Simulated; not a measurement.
Method: DFT PBE, scalar-relativistic, plane waves, PAW. Settings: cutoff 420 eV, Γ-centred meshes spaced at most about 0.3 Å⁻¹, and about 0.25 Å⁻¹ or finer for metals (2π included), Gaussian smearing. No spin polarisation.

Temperature and zero-point effects are left out.

Compare these two cells of SiC₄, each relaxed at this level.

1.

```cif
data_structure
_symmetry_space_group_name_H-M 'P-1'
_symmetry_Int_Tables_number 2
_cell_length_a 4.0876
_cell_length_b 4.3301
_cell_length_c 7.3393
_cell_angle_alpha 97.065
_cell_angle_beta 93.474
_cell_angle_gamma 116.422
_cell_volume 114.48
loop_
_atom_site_label
_atom_site_type_symbol
_atom_site_symmetry_multiplicity
_atom_site_Wyckoff_symbol
_atom_site_fract_x
_atom_site_fract_y
_atom_site_fract_z
_atom_site_occupancy
Si1 Si 2 i 0.45994 0.22103 0.75934 1
C1 C 2 i 0.89893 0.38607 0.92261 1
C2 C 2 i 0.45789 0.44771 0.40664 1
C3 C 2 i 0.65023 0.90055 0.69398 1
C4 C 2 i 0.02222 0.86710 0.19478 1
```

2.

```cif
data_structure
_symmetry_space_group_name_H-M 'P-3m1'
_symmetry_Int_Tables_number 164
_cell_length_a 2.4699
_cell_length_b 2.4699
_cell_length_c 26.6549
_cell_angle_alpha 90.000
_cell_angle_beta 90.000
_cell_angle_gamma 120.000
_cell_volume 140.82
loop_
_atom_site_label
_atom_site_type_symbol
_atom_site_symmetry_multiplicity
_atom_site_Wyckoff_symbol
_atom_site_fract_x
_atom_site_fract_y
_atom_site_fract_z
_atom_site_occupancy
Si1 Si 2 d 0.66667 0.33333 0.16749 1
C1 C 2 d 0.66667 0.33333 0.00000 1
C2 C 2 d 0.66667 0.33333 0.33523 1
C3 C 2 d 0.66667 0.33333 0.50000 1
C4 C 2 d 0.66667 0.33333 0.66476 1
```

**Question.** Which is lower in energy, and by how much?

**Answer.** Cell 2 is lower, by 0.39 eV/atom. Cell 1 has space group P-1 (No. 2), 11.4 Å³/atom and a gap of 0.35 eV on its mesh; cell 2 has space group P-3m1 (No. 164), 14.1 Å³/atom and no gap. Counting C atoms around Si (those within 1.25 times the shortest such distance or 1.15 times the sum of covalent radii; a plus sign parts nearer from farther groups; the shortest distance is added where it is long for a bond), cell 1 has Si 4+1 and cell 2 has Si 26 from 4.5 Å. Cell 1 holds C–C chains (shortest 1.35 Å); cell 2 holds Si–Si nets (shortest 2.47 Å) and C–C nets (shortest 1.43 Å). Even the lower one lies +0.19 eV/atom against the reference forms of the elements (uncorrected), so neither is stable at this level. Origin: cell 1, invented, then shaken at random and relaxed again; cell 2, invented.

No dispersion correction is applied, so the spacing and binding between layers, chains or molecules are poorly described (P-3m1), and this can change margins and order among such cells. Kohn–Sham gaps at this level usually fall short of measured ones. Cells relaxed within their symmetry can be saddle points.

Cell 2 is lower not because it is a better silicon carbide but because it has effectively unmixed. Its coordinates describe flat graphene sheets and separate single-atom silicon layers, with no Si–C bonds. Carbon thus keeps its full delocalised π system, whereas cell 1 breaks it up into chains and gains only Si–C bonds around a crowded 4+1 silicon site, which evidently do not make up the loss.

The remaining +0.19 eV/atom against the elements probably sits mostly in the silicon. In a flat triangular net each atom has six neighbours at a stretched 2.47 Å, too many for its four valence electrons to form two-electron bonds, so the tetrahedral sp³ bonding of the element is lost. Such a layer would be expected to be metallic, in line with the missing gap.

The ordering therefore points to segregation rather than to a layered SiC₄ compound. The natural competitor, tetrahedral SiC alongside graphite, is not among the cells compared.
